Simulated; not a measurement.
Level of theory: DFT PBE, scalar-relativistic, plane waves, PAW. All cells share a 420 eV cutoff and Γ-centred k meshes spaced at most about 0.3 Å⁻¹ (about 0.25 or finer for metals, 2π included). No spin polarisation.

These are static total energies at zero pressure.

Two forms of Te3F were relaxed alike.

1.

```yaml
crystal:
  lattice:
    - [7.14362, 0.00000, 0.00000]
    - [-3.57181, 6.18656, 0.00000]
    - [0.00000, 0.00000, 4.40734]
  atoms:
    - { symbol: Te, position: [0.81302, 0.62604, 0.25000] }
    - { symbol: Te, position: [0.18698, 0.81302, 0.75000] }
    - { symbol: Te, position: [0.37396, 0.18698, 0.25000] }
    - { symbol: Te, position: [0.18698, 0.37396, 0.75000] }
    - { symbol: Te, position: [0.81302, 0.18698, 0.25000] }
    - { symbol: Te, position: [0.62604, 0.81302, 0.75000] }
    - { symbol: F, position: [0.33333, 0.66667, 0.25000] }
    - { symbol: F, position: [0.66667, 0.33333, 0.75000] }
```

2.

```yaml
crystal:
  lattice:
    - [4.53878, 0.00000, 0.00000]
    - [0.00000, 4.53878, 0.00000]
    - [0.00000, 0.00000, 4.53878]
  atoms:
    - { symbol: Te, position: [0.00000, 0.50000, 0.50000] }
    - { symbol: Te, position: [0.50000, 0.00000, 0.50000] }
    - { symbol: Te, position: [0.50000, 0.50000, 0.00000] }
    - { symbol: F, position: [0.00000, 0.00000, 0.00000] }
```

Task: Which is lower in energy, and by how much?

Result: Cell 1 is lower, by 100 meV/atom. Cell 1 has space group P6_3/mmc (No. 194), 24.3 Å³/atom and no gap on its mesh; cell 2 has space group Pm-3m (No. 221), 23.4 Å³/atom and no gap. Counting Te atoms around F (those within 1.25 times the shortest such distance or 1.15 times the sum of covalent radii, 1.27 where that leaves under three; the shortest distance is added where it exceeds 1.18 times the sum of covalent radii), cell 1 has F 6 from 2.9 Å and cell 2 has F 12 from 3.2 Å. The lower one is the more open, so pressure narrows the difference. In cell 1, around Te lie 2 F at 2.85 Å and 6 Te at 3.14–3.20 Å; F is surrounded by 6 Te at 2.85 Å (long against covalent radii, as for large ions). In cell 2, Te has 4 F at 3.21 Å and 8 Te at 3.21 Å; F is surrounded by 12 Te at 3.21 Å (long against covalent radii, as for large ions). Both come from invented guesses.

These runs have no spin–orbit coupling, which can matter for Te. In Pm-3m an odd number of electrons in the primitive cell allows no gap without spin; a larger cell or a magnetic state could open one. Cells relaxed within their symmetry can be saddle points.
